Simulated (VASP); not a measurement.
Set up this calculation in VASP 6.6.1, as the native input.

```yaml
Task: band structure
Functional: PBEsol
Potentials_or_basis: VASP PAW PBE potentials, release 64 (In_d, Ga_d, N)
Cutoff: 520 eV
k_mesh: 4 × 2 × 4
Occupations: gaussian, width 0.02 eV
Spin: no spin polarisation
Further_INCAR_settings: ALGO = Fast; EDIFF = 1e-07; NBANDS = 46
```

The structure of InGa3N4 lies in POSCAR:

```
InGa3N4                                 
1.0
   -1.6333689480      2.8290780121      0.0000000000
   -4.9081138576     -2.8337008577     -0.0132716892
    3.2815233395      0.0085363798      5.3321117314
  In              Ga              N             
     1     3     4
Direct
     0.2502569831369911    0.9191645874623637    0.5005139762740112
     0.7484640013598881    0.4119432989255811    0.4969280127197592
     0.4960400223657607    0.8303602655539570    0.9920800347315248
     0.0042705889547823    0.3371221179074129    0.0085411679095575
     0.9366060874404449    0.6003602772537586    0.8732121848808897
     0.4497923432027940    0.1194894410284253    0.8995846964055484
     0.1877714289521897    0.5020945160469590    0.3755428479042935
     0.6767985445871489    0.0294654958215423    0.3535970791744156
```

The cell comes from a database or a generator and needn't be the stable form of this composition.

The input as run:

INCAR

```
SYSTEM = InGa3N4
ALGO = Fast
EDIFF = 1E-7
ENCUT = 520
GGA = PS
ISIF = 2
ISMEAR = 0
KPAR = 2
LASPH = .True.
LCHARG = .False.
LREAL = .False.
LWAVE = .False.
NBANDS = 46
NELM = 60
PREC = Accurate
SIGMA = 0.02
```

KPOINTS

```
k-points
0
Gamma
  4 2 4
  0 0 0
```

KPOINTS_OPT

```
path GXLTWRX1ZGYSW,L1Y,Y1Z
20
line-mode
reciprocal
 0.0000000000  0.0000000000  0.0000000000  G
 0.5471488351  0.0000000000 -0.2735744176  X

 0.5471488351  0.0000000000 -0.2735744176  X
 0.5471488351  0.3585534958 -0.4528511655  L

 0.5471488351  0.3585534958 -0.4528511655  L
 0.5000000000  0.5000000000 -0.5000000000  T

 0.5000000000  0.5000000000 -0.5000000000  T
 0.5000000000  0.5000000000 -0.2500000000  W

 0.5000000000  0.5000000000 -0.2500000000  W
 0.5000000000  0.0000000000  0.0000000000  R

 0.5000000000  0.0000000000  0.0000000000  R
 0.4528511649  0.0000000000  0.2735744176  X1

 0.4528511649  0.0000000000  0.2735744176  X1
 0.0000000000  0.0000000000  0.5000000000  Z

 0.0000000000  0.0000000000  0.5000000000  Z
 0.0000000000  0.0000000000  0.0000000000  G

 0.0000000000  0.0000000000  0.0000000000  G
 0.0000000000  0.6414465042 -0.3207232521  Y

 0.0000000000  0.6414465042 -0.3207232521  Y
 0.0000000000  0.5000000000  0.0000000000  S

 0.0000000000  0.5000000000  0.0000000000  S
 0.5000000000  0.5000000000 -0.2500000000  W

 0.4528511649  0.6414465042 -0.5471488345  L1
 0.0000000000  0.6414465042 -0.3207232521  Y

 0.0000000000  0.3585534958  0.3207232521  Y1
 0.0000000000  0.0000000000  0.5000000000  Z
```

Potentials or basis: VASP PAW PBE potentials, release 64 (In_d, Ga_d, N).

Run with:

```console
$ cat potpaw_PBE.64/In_d/POTCAR potpaw_PBE.64/Ga_d/POTCAR potpaw_PBE.64/N/POTCAR > POTCAR
$ mpirun -np 2 vasp_std > vasp.out
```

It gave:

The pressure is 0.3 GPa, the largest force is 0.008 eV/Å and the band gap on the k mesh is 1.00 eV, direct. The band gap along the path is 0.99 eV, direct.

Caveat: the k mesh is coarse (spacing up to 0.63 Å⁻¹), so the values aren't converged; the PAW data sets were made with another functional, which shifts forces and pressure a little; spin-orbit coupling is left out, which moves the levels of the heavy elements.

It took 3.8 min on 2 MPI ranks on Intel(R) Xeon(R) Platinum 8488C (Sapphire Rapids), on a shared host, peak memory 0.26 GiB a rank.
